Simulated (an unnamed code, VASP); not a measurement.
**Two plane-wave programs on SnS**

POSCAR

```
SnS
1.0
    3.6631762100      0.0000000000      0.0000000000
    0.0000000000      3.6631762100      0.0000000000
    0.0000000000      0.0000000000      3.6631762100
Sn S
1 1
Direct
    0.0000000000      0.0000000000      0.0000000000
    0.5000000000      0.5000000000      0.5000000000
```

The input INCAR.step1:

```
SYSTEM = SnS
PREC = Accurate
ENCUT = 520
EDIFF = 1E-5
ISMEAR = -1
SIGMA = 0.05
LREAL = .FALSE.
LASPH = .TRUE.
NELM = 80
ALGO = Normal
ISIF = 2
LWAVE = .TRUE.
LCHARG = .FALSE.
GGA = PE
```

File INCAR.step2:

```
SYSTEM = SnS
PREC = Accurate
ENCUT = 520
EDIFF = 1E-7
ISMEAR = -1
SIGMA = 0.05
LREAL = .FALSE.
LASPH = .TRUE.
NELM = 80
ALGO = Normal
ISIF = 2
LWAVE = .FALSE.
LCHARG = .FALSE.
GGA = PS
LHFCALC = .TRUE.
AEXX = 0.25
PRECFOCK = Fast
ISTART = 1
HFRCUT = -1
```

Contents of KPOINTS:

```
Automatic mesh
0
G
  4 4 4
  0 0 0
```

Contents of KPOINTS_OPT:

```
path GXMGRX,MR
12
line-mode
reciprocal
 0.0000000000  0.0000000000  0.0000000000  G
 0.0000000000  0.5000000000  0.0000000000  X

 0.0000000000  0.5000000000  0.0000000000  X
 0.5000000000  0.5000000000  0.0000000000  M

 0.5000000000  0.5000000000  0.0000000000  M
 0.0000000000  0.0000000000  0.0000000000  G

 0.0000000000  0.0000000000  0.0000000000  G
 0.5000000000  0.5000000000  0.5000000000  R

 0.5000000000  0.5000000000  0.5000000000  R
 0.0000000000  0.5000000000  0.0000000000  X

 0.5000000000  0.5000000000  0.0000000000  M
 0.5000000000  0.5000000000  0.5000000000  R
```

input.yaml

```yaml
crystal:
  lattice:
    - [3.66317621, 0.0, 0.0]
    - [0.0, 3.66317621, 0.0]
    - [0.0, 0.0, 3.66317621]
  atoms:
    - { symbol: Sn, position: [0.0, 0.0, 0.0] }
    - { symbol: S, position: [0.5, 0.5, 0.5] }
hamiltonian:
  xc: { exchange: pbesol, correlation: pbesol, exx: { coeff: 0.25 } }
  pseudopotentials: { kind: paw }
kpoints:
  mp_grid: { grid: [4, 4, 4] }
scf:
  occupations: { method: fermi_dirac, width: 0.05 }
output:
  forces: true
  stress: true
  eigenvalues: true
```

The cell was built by a generator and needn't be a form met in nature.

Alike in both runs: functional PBEsol0; k mesh 4 × 4 × 4; occupations fermi-dirac, width 0.05 eV; no spin polarisation.

|  | VASP | unnamed code |
| --- | --- | --- |
| version | VASP 6.6.1 | unnamed code |
| potentials or method | VASP PAW PBE potentials, release 64 (Sn_d, S) | unnamed-code PAW |
| plane-wave cutoff (eV) | 520 | 420 |
| valence electrons in the cell | 20 | 20 |
| task | band structure | single point |

The unnamed code gave:

- gap on the k mesh at the Fermi level (eV): none
- pressure (GPa): -8.1

Which values does VASP return?

gap on the k mesh at the Fermi level (eV): none; pressure (GPa): -8.4.

A gap of «none» marks a metal or a gap that the smearing closes. The functional is the same, so the differences come from potentials, cutoffs and numerics.

Caveats: the k mesh is coarse (spacing up to 0.43 Å⁻¹), so the values aren't converged, least of all with exact exchange; the PAW data sets were made with another functional, which shifts forces and pressure a little (VASP); spin-orbit coupling is left out, which moves the levels of the heavy elements (VASP); the PAW data sets come from PBE, with cores solved anew for the run's functional, which leaves a small shift of forces and pressure (unnamed code); the thresholds are loose for stress (unnamed code).

Cost of the runs:

|  | VASP | unnamed code |
| --- | --- | --- |
| wall time | not given | 8.5 s |
| run on | 1 core | 2 threads |
| processor | Intel Xeon 6975P-C (Granite Rapids) | AMD EPYC 7R13 (Zen 3) |
| GPUs | none | 1 NVIDIA H100 GPU |
| launch command | `mpirun -np 1 vasp_std > vasp.out` | not recorded |

Each run was timed once on a shared host, so it is rough. A time includes anything else that the run computed. The unnamed code was a development build.
